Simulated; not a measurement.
# zincblende-structured ThTe

Method: PBE, scalar-relativistic; no spin polarisation; PAW, 420 eV, Γ-centred 8×8×8 mesh, 0.05 eV Gaussian smearing; PAW files: the program's generated set soft_2.

```yaml
crystal:
  lattice:
    - [0.00000, 3.53821, 3.53821]
    - [3.53821, 0.00000, 3.53821]
    - [3.53821, 3.53821, 0.00000]
  atoms:
    - { symbol: Th, position: [0.00000, 0.00000, 0.00000] }
    - { symbol: Te, position: [0.25000, 0.25000, 0.25000] }
```

This is a trial structure; measured cells of the compound in the Crystallography Open Database are in space group Pm-3m.

The run above is the reference. The same cell was run again with other input settings; several of them aren't fit for production, so the rows show the settings' effect and aren't properties of the material.

```tsv
keys changed	outcome	ΔE (meV/atom)	P (GPa)	gap on the mesh (eV)	cell moment (μB)	largest force component (eV/Å)	SCF iterations	rough core-seconds	new warnings
none (reference)	converged	0.0	0.0	metal	–	0.000	–	–	–
scf.occupations.width: 0.05 → null; scf.occupations.method: "gaussian" → "tetrahedron_uncorrected"	converged	2.7	0.0	metal	–	0.000	9	3	band table not solved further
basis.ecutwfc: 420 → "450 eV"	converged	-0.4	0.0	metal	–	0.000	8	2.6	–
hamiltonian.pseudopotentials: {"kind": "nc"}; hamiltonian.dispersion: "d4"	converged	–	-1.7	metal	–	0.000	7	4	cutoff below recommended
scf.mixing.preconditioner: "kerker_dos"; scf.occupations.method: "gaussian" → "fermi_dirac"; scf.occupations.width: 0.05 → 0.005; scf.lower_state_search: "standard"	converged	0.3	0.0	metal	–	0.000	12	2.9	–
basis.xc_grid: 1	converged	0.0	0.0	metal	–	0.000	8	2.4	–
accuracy: "medium"	converged	0.0	0.0	metal	–	0.000	8	2.5	–
```

ΔE is the energy with the smearing extrapolated to zero. It is left out where the change alters the Hamiltonian or the spin treatment. The varied runs start from atomic densities (corrected by the program's trained start where that serves), with the default search for lower states unless a row changes it.

What happens with these changes: basis.ecutwfc: 420 → "58.8 Ry"?

outcome converged, ΔE (meV/atom) -1.1, P (GPa) 0.0, gap on the mesh (eV) metal, largest force component (eV/Å) 0.000, SCF iterations 8, rough core-seconds 8.

What happens with these changes: scf.occupations.width: 0.05 → null; scf.occupations.method: "gaussian" → "tetrahedron"; basis.ecutwfc: 420 → "51.4 Ry"?

outcome converged, ΔE (meV/atom) -0.5, P (GPa) 0.0, gap on the mesh (eV) metal, largest force component (eV/Å) 0.000, SCF iterations 9, rough core-seconds 5, new warnings band table not solved further; tetrahedron derivatives may miss energy slope.

Other pseudopotential files need their own cutoff; where it is too low, pressure and moments show the cutoff and not the files.

The pair part of a dispersion correction pulls inward (a three-body part mostly pushes out), and in metals and ionic crystals with large ions it often overbinds.

1 further run (cut off, refused for memory, with changed atoms or starts, or in doubt) is left out.

Of the reference: These numbers lack spin–orbit coupling.

Hardware used for the timed runs behind this: 2 threads of Intel Xeon 6975P-C (Granite Rapids). The hosts were shared, and the program was a development build.
